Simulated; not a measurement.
input.yaml

```yaml
crystal:
  lattice:
    - [-1.7889954254, 1.7889954254, 1.7889954254]
    - [1.7889954254, -1.7889954254, 1.7889954254]
    - [1.7889954254, 1.7889954254, -1.7889954254]
  atoms:
    - { symbol: Hf, position: [0.0, 0.0, 0.0] }
hamiltonian:
  xc: blyp
  pseudopotentials:
    kind: paw
    paw:
      Hf: "pseudopotentials/Hf.paw"
basis:
  ecutwfc: 420
  fft_grid_basis: typed
kpoints:
  mp_grid: { grid: [20, 20, 20], shift: [0, 0, 0] }
magnetization:
  spin_polarized: false
scf:
  occupations: { method: fermi_dirac, width: 0.1 }
```

Output

```
Engine: dft, aarch64-unknown-linux-gnu
Pseudopotentials: kind: paw
Pseudopotential: Hf, paw, valence charge 26, recommended cutoff 420 eV (normal) 
Functional definition: BLYP
  parameter beta = 0.0042
  parameter a = 0.04918
  parameter b = 0.132
  parameter c = 0.2533
  parameter d = 0.349
  exchange = b88_x(beta = beta)
  correlation = lyp_c(a = a, b = b, c = c, d = d)
Crystal: 1 atoms, lattice volume = 22.903 Å³
Basis set: ecut = 420 eV, 429 PW (Γ), exchange–correlation on 48×48×48 points (8 copies of the dense FFT grid, shifted against one another)
Bands: 17, of which v1, the nominal top of the filled ones, is band 13 counted from 1 (12 counted from 0)
Symmetry: 48 space group operations
Space group: Im-3m (ITA 229), of the structure as read, at distance tolerance 2.8e-5 Å
k-points: 256 of 8000
Non-local potential: Hf, projectors of the file, l = 0: 3, l = 1: 2, l = 2: 2, l = 3: 3
PAW form: soft (Blöchl's): semilocal exchange-correlation on the pseudo side does not see the compensation charge
PAW frozen core: Hf, regenerated for the run's functional, and the local potential with it (the file was generated under x = pbe(κ = 0.804, μ = 0.2195149727645171), c = pbe(β = 0.06672455060314922))
PAW one-centre angular grid: Hf, 590 points (default); XC on 64 Gauss nodes
Initial density: superposition of atomic densities (neutral atoms: chi_scale 0, normalization atom), corrected by the library's trained network
Initial wavefunctions: pseudopotential atomic-orbital guess
Functional: x = b88, c = lyp
SCF iter   1: F=—  HF=-15744.869694 eV  |F-HF|=—  |Δ(HF+E_count)|=         —  Δρ=8.02e-3  dr2=1.18e-2  ethr=1.77e-3  ⟨swp⟩=4.7  Hψ=18306  notcnv=0
SCF iter   2: F=—  HF=-15744.868205 eV  |F-HF|=—  |Δ(HF+E_count)|=   1.49e-3  Δρ=5.16e-3  dr2=6.09e-3  ethr=4.53e-5  ⟨swp⟩=1.7  Hψ=7900  notcnv=0
SCF iter   3: F=—  HF=-15744.868270 eV  |F-HF|=—  |Δ(HF+E_count)|=   6.56e-5  Δρ=1.97e-3  dr2=6.41e-4  ethr=2.34e-5  ⟨swp⟩=2.0  Hψ=6674  notcnv=0
SCF iter   4: F=—  HF=-15744.867707 eV  |F-HF|=—  |Δ(HF+E_count)|=   5.64e-4  Δρ=4.80e-4  dr2=2.24e-5  ethr=2.47e-6  ⟨swp⟩=2.0  Hψ=8099  notcnv=0
SCF iter   5: F=—  HF=-15744.867724 eV  |F-HF|=—  |Δ(HF+E_count)|=   1.72e-5  Δρ=1.39e-4  dr2=1.96e-6  ethr=8.62e-8  ⟨swp⟩=2.0  Hψ=7789  notcnv=0
SCF iter   6: F=—  HF=-15744.867728 eV  |F-HF|=—  |Δ(HF+E_count)|=   3.72e-6  Δρ=3.59e-5  dr2=2.11e-7  ethr=7.52e-9  ⟨swp⟩=2.0  Hψ=7779  notcnv=0
SCF iter   7: F=-15744.867728 eV  HF=-15744.867728 eV  |F-HF|=5.67e-9  |Δ(HF+E_count)|=   1.91e-7  Δρ=1.04e-5  dr2=1.44e-8  ethr=3.85e-10  ⟨swp⟩=3.2  Hψ=11086  notcnv=0
SCF 1 converged in 7 iterations: F = -15744.867728 eV  dr2 = 1.44e-8
SCF converged after 7 iterations
Free energy (F): -15744.867728 eV
Harris-Foulkes:  -15744.867728 eV  (|F-HF|=5.67e-9)
Internal energy: -15744.801834 eV  (E = F + TS)
E sigma→0 (E₀):  -15744.834781 eV
Entropy (-TS):   -0.065894 eV (-65.894 meV/atom)
Fermi energy:    19.553896 eV
--- Per-component energies (eV) ---
  E_band       = 34.389727
  E_kinetic    = 424.858536
  E_local      = -5133.237215  (includes V_loc(G=0)·N_el)
  E_nonlocal   = -1246.108186
  E_hartree    = 2412.263157
  E_xc         = -297.344775
  E_vxc        = -261.377222  (∫ρ·V_xc dr)
  E_paw        = -6954.927543  (= ΣΔE_a)
  E_vpaw       = 1425.727886  (= ΣTr[D̂ρ^β])
  E_aug_tail   = -0.000001  (compensation charges beyond the density's cutoff)
  E_ewald      = -4950.387438
  E_core_change = 0.081632  (= ΣΔE_core)
  E_smearing   = -0.065894  (= −TS)
  E_closure    = -0.000000  (closes the sum)
  Σ components = -15744.867728   (vs F -15744.867728, Δ=0.00e0)
```

Time and hardware: the run behind this took 2 s (wall time) on 2 threads (processor not recorded). The program was a development build.
